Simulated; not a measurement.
Recipe of this trial structure of ZnTe₃P₂Pt: random cell by space group and Wyckoff sites (R-3m, No. 166). The dimensions are guesses.

```
Zn Te P Pt
1.0
     3.49518    2.01794    4.89330
    -3.49518    2.01794    4.89330
     0.00000   -4.03588    4.89330
Zn Te P Pt
1 3 2 1
Direct
  0.00000 0.00000 0.00000
  0.50000 0.50000 0.00000
  0.00000 0.50000 0.50000
  0.50000 0.00000 0.50000
  0.70359 0.70359 0.70359
  0.29641 0.29641 0.29641
  0.50000 0.50000 0.50000
```

Method: DFT PBE, scalar-relativistic, plane waves, PAW. Cutoff 420 eV, Gaussian smearing, Γ-centred meshes. Cell and atoms relax first on a coarse mesh, the cell is then made exact in the group found at 0.06 to 0.08 Å, and last on a converged mesh; the steps can't lower the symmetry of their start. No spin polarisation.

A guess keeps its type if space group and coordination stay and the shape of the cell changes little (axis ratios within about 15 %, angles within 6°); the volume may change.

Problem. Will the relaxed cell still be of the starting type?

Solution. It doesn't keep its type. The symmetry stays R-3m (No. 166). The volume per atom shrinks by 13.7 %, from 29.6 to 25.5 Å³. The shortest distance goes from 2.09 Å (Te–P) to 2.22 Å (Zn–P). The ratio c/a of the conventional cell changes by a factor of 0.73. Counting neighbours within 15 % of an atom's shortest distance, the start has P 3, Pt 8, Te 2, Zn 6 and the end P 1, Pt 6, Te 4, Zn 2. In detail, at the end Zn is surrounded by 2 P at 2.22 Å; around Te lie 2 P at 2.63 Å and 2 Pt at 2.85 Å; around P lie 1 Zn at 2.22 Å, 3 Te at 2.63 Å and 1 Pt at 3.42 Å; around Pt lie 6 Te at 2.85 Å and 2 P at 3.42 Å.

```cif
data_structure
_symmetry_space_group_name_H-M 'R-3m:H'
_symmetry_Int_Tables_number 166
_cell_length_a 7.4065
_cell_length_b 7.4065
_cell_length_c 11.2803
_cell_angle_alpha 90.000
_cell_angle_beta 90.000
_cell_angle_gamma 120.000
_cell_volume 535.89
loop_
_atom_site_label
_atom_site_type_symbol
_atom_site_symmetry_multiplicity
_atom_site_Wyckoff_symbol
_atom_site_fract_x
_atom_site_fract_y
_atom_site_fract_z
_atom_site_occupancy
Zn1 Zn 3 a 0.00000 0.00000 0.00000 1
Te1 Te 9 e 0.16667 0.33333 0.33333 1
P1 P 6 c 0.33333 0.66667 0.46960 1
Pt1 Pt 3 b 0.33333 0.66667 0.16667 1
```

The last run used a 6×6×6 mesh for its 7-atom cell and Gaussian smearing of 0.10 eV. These runs have no spin–orbit coupling, which can matter for Pt and Te. A structure relaxed within its symmetry needn't be a true minimum. Another cell of the same search, in P4/mmm, lies 175 meV/atom lower, so this cell isn't the stable form at this level.

Timing: 3 of the runs behind this (PBE cell relaxation; inputs of 7 atoms) needed 2.5 to 5.1 min of wall time each, on one thread of Intel Xeon at 2.5 GHz (Skylake/Cascade Lake). Launch command: `dft run input.yaml --threads 1 --pin off --max-ram 2560MiB --backend cpu --events-out ev --progress --plain --runs-dir out`. The hosts were shared, so the times are rough. The program was a development build.
